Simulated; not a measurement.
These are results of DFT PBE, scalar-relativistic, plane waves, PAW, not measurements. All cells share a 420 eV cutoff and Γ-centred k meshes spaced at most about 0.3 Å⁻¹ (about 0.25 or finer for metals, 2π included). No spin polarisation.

These are static total energies at zero pressure.

Question: Which of these relaxed structures of Cs4In is the lowest in energy?
A.

```cif
data_structure
_symmetry_space_group_name_H-M 'Im-3m'
_symmetry_Int_Tables_number 229
_cell_length_a 9.6536
_cell_length_b 9.6536
_cell_length_c 9.6536
_cell_angle_alpha 90.000
_cell_angle_beta 90.000
_cell_angle_gamma 90.000
_cell_volume 899.63
loop_
_atom_site_label
_atom_site_type_symbol
_atom_site_symmetry_multiplicity
_atom_site_Wyckoff_symbol
_atom_site_fract_x
_atom_site_fract_y
_atom_site_fract_z
_atom_site_occupancy
Cs1 Cs 8 c 0.25000 0.25000 0.25000 1
In1 In 2 a 0.00000 0.00000 0.00000 1
```

B.

```cif
data_structure
_symmetry_space_group_name_H-M 'F-43m'
_symmetry_Int_Tables_number 216
_cell_length_a 16.2268
_cell_length_b 16.2268
_cell_length_c 16.2268
_cell_angle_alpha 90.000
_cell_angle_beta 90.000
_cell_angle_gamma 90.000
_cell_volume 4272.65
loop_
_atom_site_label
_atom_site_type_symbol
_atom_site_symmetry_multiplicity
_atom_site_Wyckoff_symbol
_atom_site_fract_x
_atom_site_fract_y
_atom_site_fract_z
_atom_site_occupancy
Cs1 Cs 16 e 0.13172 0.36828 0.36828 1
In1 In 4 a 0.00000 0.00000 0.00000 1
```

C.

```cif
data_structure
_symmetry_space_group_name_H-M 'P-43m'
_symmetry_Int_Tables_number 215
_cell_length_a 7.8862
_cell_length_b 7.8862
_cell_length_c 7.8862
_cell_angle_alpha 90.000
_cell_angle_beta 90.000
_cell_angle_gamma 90.000
_cell_volume 490.46
loop_
_atom_site_label
_atom_site_type_symbol
_atom_site_symmetry_multiplicity
_atom_site_Wyckoff_symbol
_atom_site_fract_x
_atom_site_fract_y
_atom_site_fract_z
_atom_site_occupancy
Cs1 Cs 4 e 0.27090 0.72910 0.72910 1
In1 In 1 a 0.00000 0.00000 0.00000 1
```

Answer: A. The next of these, C, lies 87 meV/atom higher. Forms: A Im-3m; C P-43m; B F-43m. Counting all near atoms (those within 1.25 times the shortest distance at each site; a plus sign parts nearer from farther groups): A has Cs 2+6, In 8; C has Cs 1, In 4; B has Cs 1, In 4. All come from invented guesses. Even the lowest of the cells shown lies +0.08 eV/atom against the elements.

Cells relaxed within their symmetry can be saddle points. Some candidate types were left out of the draw beforehand, so a known form may be missing.
